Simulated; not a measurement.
All numbers below come from DFT PBE, scalar-relativistic, plane waves, PAW. All cells share a 420 eV cutoff and Γ-centred k meshes spaced at most about 0.3 Å⁻¹ (about 0.25 or finer for metals, 2π included). No spin polarisation.

Temperature and zero-point effects are left out.

Two relaxed structures of BaAl2B4:

1. Space group Cmmm (No. 65), orthorhombic, a = 4.620 Å, b = 14.579 Å, c = 3.125 Å. Ba has 6 B at 2.99–3.06 Å and 2 Ba at 3.13 Å; around Al lie 5 B at 2.27–2.35 Å; B on its first site has 2 B at 1.64 Å, 3 Al at 2.27–2.31 Å and 2 Ba at 2.99 Å; B on its second site is surrounded by 2 B at 1.64 Å, 2 Al at 2.35 Å, 2 B at 2.59 Å, 4 Al at 2.85 Å and 1 Ba at 3.06 Å.

2. Space group R-3m (No. 166), trigonal, a = 3.138 Å, c = 30.678 Å. Ba is surrounded by 12 B at 3.10–3.11 Å and 6 Ba at 3.14 Å; Al is surrounded by 6 B at 2.32–2.33 Å; around B on its first site lie 3 B at 1.81 Å, 3 Al at 2.33 Å and 3 Ba at 3.10 Å; B on its second site is surrounded by 3 B at 1.81 Å, 3 Al at 2.32 Å and 3 Ba at 3.11 Å.

Task: Which form is favoured at zero pressure, and by what margin per atom?

Result: Cell 2 is lower, by 120 meV/atom. Cell 1 has space group Cmmm (No. 65), 15.0 Å³/atom and no gap on its mesh; cell 2 has space group R-3m (No. 166), 12.5 Å³/atom and no gap. Counting B atoms around Al and Ba (those within 1.25 times the shortest such distance or 1.15 times the sum of covalent radii, 1.27 where that leaves under three), cell 1 has Ba 6, Al 5 and cell 2 has Ba 12, Al 6. Cell 1 holds B–B chains (shortest 1.64 Å); cell 2 holds B–B nets (shortest 1.81 Å). The denser one is the lower, and pressure would at first widen the difference. Even the lower one lies +0.05 eV/atom against the reference forms of the elements (uncorrected), so neither is stable at this level. Both come from invented guesses. The lowest form computed isn't among them: it has space group P6/mmm (No. 191), 12.9 Å³/atom and lies 5 meV/atom below the best shown.

Cells relaxed within their symmetry can be saddle points. Some candidate types were left out of the draw beforehand, so a known form may be missing.
